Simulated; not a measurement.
HgO:

```
Hg O
1.0
     3.38139    0.00000    0.00000
     0.00000    3.38139    0.00000
     0.00000    0.00000    3.38139
Hg O
1 1
Cartesian
  1.6907 1.6907 1.6907
  0.0000 0.0000 0.0000
```

The cell was built by a generator and needn't be a form met in nature.

* Program: an electronic-structure code
* Task: relaxation of cell and atoms
* Functional: PBE
* Dispersion: D3(BJ)
* Potentials or basis: built-in PAW
* Cutoff: 420 eV (not typed: the program's choice for these potentials)
* k mesh: 8 × 8 × 8
* Occupations: fermi-dirac, width 0.05 eV
* Spin: no spin polarisation

At the start: volume 19.33 Å³/atom.

Question: Where does the relaxation end?

Answer: It ends after 8 steps and the volume is 13.39 Å³/atom (-30.7 %); space group Pm-3m (No. 221, to 0.05 Å).

The path:
```tsv
step	energy change (eV)	largest force (eV/Å)	volume (Å³)
1	0.0000	0.0000	38.66
2	-0.5678	0.0000	33.30
3	-0.9439	0.0000	28.44
4	-0.9808	0.0000	26.59
5	-0.9812	0.0000	26.87
6	-0.9737	0.0000	26.87
7	-0.9742	0.0000	26.77
8	-0.9738	0.0000	26.77
```

Final structure:
```cif
data_structure
_symmetry_space_group_name_H-M 'P 1'
_symmetry_Int_Tables_number 1
_cell_length_a 2.9916
_cell_length_b 2.9916
_cell_length_c 2.9916
_cell_angle_alpha 90.000
_cell_angle_beta 90.000
_cell_angle_gamma 90.000
_cell_volume 26.77
loop_
_atom_site_label
_atom_site_type_symbol
_atom_site_fract_x
_atom_site_fract_y
_atom_site_fract_z
_atom_site_occupancy
Hg1 Hg 0.50000 0.50000 0.50000 1
O1 O 0.00000 0.00000 0.00000 1
```

Caveat: the volume moved by over 15 %; the plane-wave basis is chosen anew once the cell has moved, so the energies of steps on either side of that aren't comparable; the pressure holds a Pulay correction of +0.5 GPa for the finite cutoff; pairwise dispersion overbinds metals, which lowers pressure and volume.

The PBE+D3(BJ) cell relaxation behind this (2 atoms in its input) took 4.9 s on 2 threads of Arm Neoverse V2, with a peak memory of 0.3 GiB. Launch command: `dft run input.yaml --threads 2 --pin off --max-ram 5632MiB --backend cpu --events-out ev --progress --plain --runs-dir out`. The host was shared, and the program was a development build.
